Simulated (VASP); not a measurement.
# Settings for HfO₂: relaxation of the atoms

HfO₂, P1 (no. 1), 12 atoms in the cell. PBE, relaxation of the atoms; PAW potentials Hf_pv, O (PBE set). VASP 6.6.1.

Wanted: energy within 1 meV/atom; two shortest distances of each atom within 0.01 Å.

POSCAR:
```
HfO2
1.0
    5.1180000000      0.0000000000      0.0000000000
    0.0000000000      5.1857000000      0.0000000000
   -0.8586630598      0.0000000000      5.2138671406
Hf O
4 8
Direct
    0.2820390000      0.4700420000      0.7098920000
    0.7089790000      0.9711600000      0.7954330000
    0.7191680000      0.5462290000      0.2943460000
    0.2818250000      0.0388440000      0.2127660000
    0.0642800000      0.1649880000      0.8377950000
    0.9343790000      0.6676950000      0.6469150000
    0.9163580000      0.8269290000      0.1509100000
    0.0738380000      0.3476540000      0.3575790000
    0.4127340000      0.7154270000      0.9752790000
    0.5471940000      0.2435190000      0.5202890000
    0.5802520000      0.2420080000      0.0123840000
    0.4789550000      0.7655050000      0.4864120000
```

The series start from Force threshold EDIFFG (eV/Å): -0.02; Electronic threshold EDIFF (eV): 1e-6; Relaxation method: conjugate gradient, POTIM 0.5; Mixing and least electronic steps: default. Each series keeps the choices made before it, and each single choice may use up half of a tolerance.

## Force threshold EDIFFG (eV/Å)

| Force threshold EDIFFG (eV/Å) | Energy less reference (meV/atom) | Two shortest distances of each atom, largest deviation (Å) |
|---|---|---|
| -0.1 | 0.1 | 0.006 |
| -0.05 | 0.0 | 0.002 |
| -0.03 | 0.0 | 0.002 |
| -0.02 | 0.0 | 0.001 |
| -0.01 | 0.0 | 0.001 |
| -0.005 | 0.0 | 0.001 |
| -0.002 (reference) | 0.0 | 0.000 |

Chosen: -0.05, the loosest value from which every tighter one stays within half of the tolerance.

The chosen run and the next tighter one took the same steps, so the threshold itself isn't tested here.

## Electronic threshold EDIFF (eV)

| Electronic threshold EDIFF (eV) | Energy less reference (meV/atom) | Two shortest distances of each atom, largest deviation (Å) | Time (s) |
|---|---|---|---|
| 0.001 | 0.0 | 0.002 | 77 |
| 0.0001 | 0.0 | 0.001 | 97 |
| 1e-5 | 0.0 | 0.000 | 114 |
| 1e-6 | 0.0 | 0.000 | 115 |
| 1e-7 (reference) | 0.0 | 0.000 | 152 |

Chosen: 0.001.

## Relaxation method

| Relaxation method | Energy less reference (meV/atom) | Two shortest distances of each atom, largest deviation (Å) | SCF iterations | Time (s) |
|---|---|---|---|---|
| conjugate gradient, POTIM 0.5 | 0.0 | 0.000 | 60 | 77 |
| conjugate gradient, POTIM 0.2 | 0.0 | 0.003 | 58 | 76 |
| conjugate gradient, POTIM 1.0 | 0.0 | 0.002 | 76 | 107 |
| quasi-Newton, POTIM 0.5 | 0.1 | 0.006 | 40 | 49 |
| quasi-Newton, POTIM 0.3, 10 steps kept | 0.0 | 0.005 | 43 | 53 |
| quasi-Newton, POTIM 0.5, at least 5 electronic steps | 0.0 | 0.004 | 53 | 65 |
| damped dynamics, POTIM 0.2, SMASS 0.4 | 0.0 | 0.003 | 87 | 117 |
| damped dynamics, POTIM 0.4, SMASS 0.8 | 0.0 | 0.004 | 66 | 86 |
| velocity quench, POTIM 0.1 | 0.0 | 0.005 | 51 | 64 |

Chosen: quasi-Newton, POTIM 0.3, 10 steps kept, the fastest of those that stay within half of the tolerance.

## Mixing and least electronic steps

| Mixing and least electronic steps | Energy less reference (meV/atom) | Two shortest distances of each atom, largest deviation (Å) | SCF iterations | Time (s) |
|---|---|---|---|---|
| default | 0.0 | 0.000 | 43 | 53 |
| MAXMIX 40 | 0.0 | 0.002 | 42 | 52 |
| NELMIN 4 | 0.0 | 0.002 | 48 | 52 |
| NELMIN 4, MAXMIX 40 | 0.0 | 0.001 | 47 | 54 |
| ALGO Fast | 0.1 | 0.003 | 44 | 47 |

Chosen: default; no other choice that stays within half of the tolerance saves 30 % of the time.

## All choices together

| Input | Energy less reference (meV/atom) | Two shortest distances of each atom, largest deviation (Å) |
|---|---|---|
| program defaults (naive) | 0.0 | 0.003 |
| chosen settings | 0.1 | 0.005 |
| reference settings throughout | 0.0 | 0.000 |

The tolerance is met.

## The input

INCAR:
```
ALGO = Normal ; EDIFF = 0.001
EDIFFG = -0.05 ; ENCUT = 500
IBRION = 1 ; ISIF = 2
ISMEAR = 0 ; KPAR = 8
LASPH = True ; LCHARG = False
LREAL = False ; LWAVE = False
NELM = 100 ; NFREE = 10
NSW = 150 ; POTIM = 0.3
PREC = Normal ; SIGMA = 0.05
```

KPOINTS:
```
k-points
0
Gamma
  3 3 3
```

Commands:
```
cat potpaw_PBE.64/Hf_pv/POTCAR potpaw_PBE.64/O/POTCAR > POTCAR
mpirun -np 8 vasp_std > vasp.out
```

The naive input happens to agree within the tolerance here, in 60 s.

Limits: the start was distorted on purpose (atoms moved at random), so the space group given is the start's and not the crystal's.

The chosen input took VASP 6.6.1 53 s on 8 cores (Intel Xeon 6975P-C (Granite Rapids)), a shared host.

## An input that fails: ionic step far too long

VASP's message: internal error in: us.F  at line: 1398 internal ERROR SETYLM_AUG: -19 54 2949 37 -20 53 53 If you are not a developer, you should not encounter this problem. Please submit a bug report.

Changes against the starting input:
```
- NELM = 100
- IBRION = 2
- NSW = 150
- POTIM = 0.5
+ NELM = 60
+ IBRION = 3
+ NSW = 30
+ POTIM = 5.0
+ SMASS = 0.4
```
